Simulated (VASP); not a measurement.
# Nb: convergence, density of states at the Fermi level

Nb, Im-3m (no. 229), 1 atom in the cell. PBEsol, density of states on a second, denser mesh; PAW potentials Nb_sv (PBE set). VASP 6.6.1.

Wanted: states at the Fermi level within 5 %; Fermi level on the dense mesh within 0.02 eV.

States at the Fermi level: still moves by 2.3 % in the last step of the KSPACING_OPT series, so the true value can lie outside the tolerance.

POSCAR:
```
Nb
1.0
   -1.6639500000      1.6639500000      1.6639500000
    1.6639500000     -1.6639500000      1.6639500000
    1.6639500000      1.6639500000     -1.6639500000
Nb
1
Direct
    0.0000000000      0.0000000000      0.0000000000
```

The series start from KSPACING_OPT: 0.16; k mesh: 9 × 9 × 9; Cutoff ENCUT (eV): 400; NEDOS: 3001. Each series keeps the choices made before it, and each single choice may use up half of a tolerance.

## KSPACING_OPT

| KSPACING_OPT | States at the Fermi level (states/eV/atom) | Fermi level on the dense mesh (eV) | Time (s) |
|---|---|---|---|
| 0.4 | 2.119 | 10.701 | 5.3 |
| 0.25 | 1.964 | 10.737 | 6.6 |
| 0.16 | 1.683 | 10.725 | 11 |
| 0.1 | 1.572 | 10.724 | 28 |
| 0.065 (reference) | 1.537 | 10.726 | 111 |

## k mesh

| k mesh | States at the Fermi level (states/eV/atom) | Fermi level on the dense mesh (eV) | Time (s) |
|---|---|---|---|
| 6 × 6 × 6 | 1.565 | 10.741 | 25 |
| 9 × 9 × 9 | 1.572 | 10.724 | 28 |
| 14 × 14 × 14 (reference) | 1.573 | 10.719 | 31 |

## Cutoff ENCUT (eV)

| Cutoff ENCUT (eV) | States at the Fermi level (states/eV/atom) | Fermi level on the dense mesh (eV) |
|---|---|---|
| 300 | 1.574 | 10.731 |
| 400 | 1.572 | 10.724 |
| 500 | 1.572 | 10.719 |
| 700 (reference) | 1.571 | 10.718 |

## NEDOS

| NEDOS | States at the Fermi level (states/eV/atom) | Fermi level on the dense mesh (eV) |
|---|---|---|
| 301 | 1.957 | 10.725 |
| 1001 | 1.575 | 10.724 |
| 3001 (reference) | 1.572 | 10.724 |

## Question

The rows run from the loosest to the tightest. For each series: choose the loosest value from which every tighter one stays within half of the tolerance.

## Answer

- KSPACING_OPT: 0.1
- k mesh: 9 × 9 × 9
- Cutoff ENCUT (eV): 400
- NEDOS: 1001

## All choices together

| Input | States at the Fermi level (states/eV/atom) | Fermi level on the dense mesh (eV) |
|---|---|---|
| program defaults, k points 0.5 per Å apart (naive) | 1.972 | 10.814 |
| chosen settings | 1.575 | 10.724 |
| reference settings throughout | 1.538 | 10.715 |

The tolerance is met.

## The input

INCAR:
```
ALGO = Normal ; EDIFF = 1E-6
ENCUT = 400 ; GGA = PS
ISMEAR = -5 ; KPAR = 2
KSPACING_OPT = 0.1 ; LASPH = True
LCHARG = False ; LMAXMIX = 4
LREAL = False ; LWAVE = False
NBANDS = 14 ; NEDOS = 1001
NELM = 120 ; PREC = Accurate
SIGMA = 0.05
```

KPOINTS:
```
Automatic mesh
0
Gamma
  9 9 9
  0 0 0
```

Commands:
```
cat potpaw_PBE.64/Nb_sv/POTCAR > POTCAR
mpirun -np 2 vasp_std > vasp.out
```

The chosen input took VASP 6.6.1 42 s on 2 cores (Intel Xeon Platinum 8375C @ 2.90GHz (Ice Lake)), a shared host.

## An input that fails: no diagonalisation on the second mesh

It runs to its end, but against the unchanged starting input it is off by 47 % in the states at the Fermi level, 24.843 eV in the Fermi level on the dense mesh.

Changes against the starting input:
```
+ KPOINTS_OPT_MODE = 0
```
